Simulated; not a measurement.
Computed with DFT PBE, scalar-relativistic, plane waves, PAW. Settings: cutoff 420 eV, Γ-centred meshes spaced at most about 0.3 Å⁻¹, and about 0.25 Å⁻¹ or finer for metals (2π included), Gaussian smearing. No spin polarisation.

Each guess is relaxed in cell and atoms at zero pressure, on a coarse mesh first where it starts far from rest and then on a converged one. The steps can't lower the symmetry of the start, but it can rise. Energies are static (0 K, no zero-point motion).

Two unrelaxed guesses for Zr3TiSi8:

A.

```cif
data_structure
_symmetry_space_group_name_H-M 'C222'
_symmetry_Int_Tables_number 21
_cell_length_a 8.5371
_cell_length_b 8.8346
_cell_length_c 4.9475
_cell_angle_alpha 90.000
_cell_angle_beta 90.000
_cell_angle_gamma 90.000
_cell_volume 373.15
loop_
_atom_site_label
_atom_site_type_symbol
_atom_site_symmetry_multiplicity
_atom_site_Wyckoff_symbol
_atom_site_fract_x
_atom_site_fract_y
_atom_site_fract_z
_atom_site_occupancy
Zr1 Zr 4 k 0.25000 0.25000 0.75000 1
Zr2 Zr 2 d 0.00000 0.00000 0.50000 1
Ti1 Ti 2 b 0.50000 0.00000 0.00000 1
Si1 Si 8 l 0.58300 0.75000 0.25000 1
Si2 Si 4 f 0.66700 0.00000 0.50000 1
Si3 Si 4 e 0.16700 0.00000 0.00000 1
```

B.

```cif
data_structure
_symmetry_space_group_name_H-M 'Amm2'
_symmetry_Int_Tables_number 38
_cell_length_a 7.1639
_cell_length_b 3.5919
_cell_length_c 14.5014
_cell_angle_alpha 90.000
_cell_angle_beta 90.000
_cell_angle_gamma 90.000
_cell_volume 373.15
loop_
_atom_site_label
_atom_site_type_symbol
_atom_site_symmetry_multiplicity
_atom_site_Wyckoff_symbol
_atom_site_fract_x
_atom_site_fract_y
_atom_site_fract_z
_atom_site_occupancy
Zr1 Zr 4 c 0.25000 0.00000 0.39409 1
Zr2 Zr 2 b 0.50000 0.50000 0.10591 1
Ti1 Ti 2 a 0.00000 0.50000 0.10591 1
Si1 Si 2 a 0.00000 0.50000 0.44854 1
Si2 Si 2 b 0.50000 0.50000 0.44854 1
Si3 Si 4 c 0.25000 0.00000 0.05146 1
Si4 Si 4 c 0.25000 0.50000 0.25025 1
Si5 Si 2 a 0.00000 0.00000 0.24975 1
Si6 Si 2 b 0.50000 0.00000 0.24975 1
```

Question: Do they relax into the same structure? If not, which is lower?

Answer: No. B ends lower, by 80 meV/atom. A: C222 at 15.5 Å³/atom → C222 at 16.1 Å³/atom; B: Amm2 at 15.5 Å³/atom → Amm2 at 16.2 Å³/atom. Counting Si atoms around Ti and Zr (those within 1.25 times the shortest such distance or 1.15 times the sum of covalent radii, 1.27 where that leaves under three), the end of A and the end of B both have Zr 10, Ti 10. The end of B holds Si–Si nets (shortest 2.38 Å); in the end of A the shortest Si–Si distance is 2.58 Å, near bonding range too. End of A. Conventional cell: a = 8.603 Å, b = 8.893 Å, c = 5.039 Å. Around Zr on a site of symmetry 2 lie 4 Si at 2.67–2.68 Å, 6 Si at 2.85–2.94 Å, 2 Zr at 3.34 Å and 2 Ti at 3.34 Å; Ti has 4 Si at 2.62 Å, 6 Si at 2.84–2.92 Å and 4 Zr at 3.34 Å; around Si on a site of symmetry 1 lie 3 Si at 2.58–2.73 Å, 1 Ti at 2.62 Å, 4 Zr at 2.73–2.94 Å, 2 Si at 2.93–3.02 Å and 4 Si at 3.28–3.42 Å; 3 more sites not described. End of B. Conventional cell: a = 7.304 Å, b = 3.670 Å, c = 14.520 Å. Around Zr on a site of symmetry m lie 8 Si at 2.70–2.84 Å, 2 Si at 3.02 Å, 5 Zr at 3.55–3.67 Å and 1 Ti at 3.56 Å; around Ti lie 8 Si at 2.64–2.73 Å, 2 Si at 2.92 Å, 4 Zr at 3.56–3.65 Å and 2 Ti at 3.67 Å; Si on a site of symmetry mm2 has 2 Si at 2.38 Å, 4 Zr at 2.70 Å and 2 Ti at 2.92 Å; 6 more sites not described.

Shaken at random and relaxed again, the end of A came back. Shaken at random and relaxed again, the end of B came back.
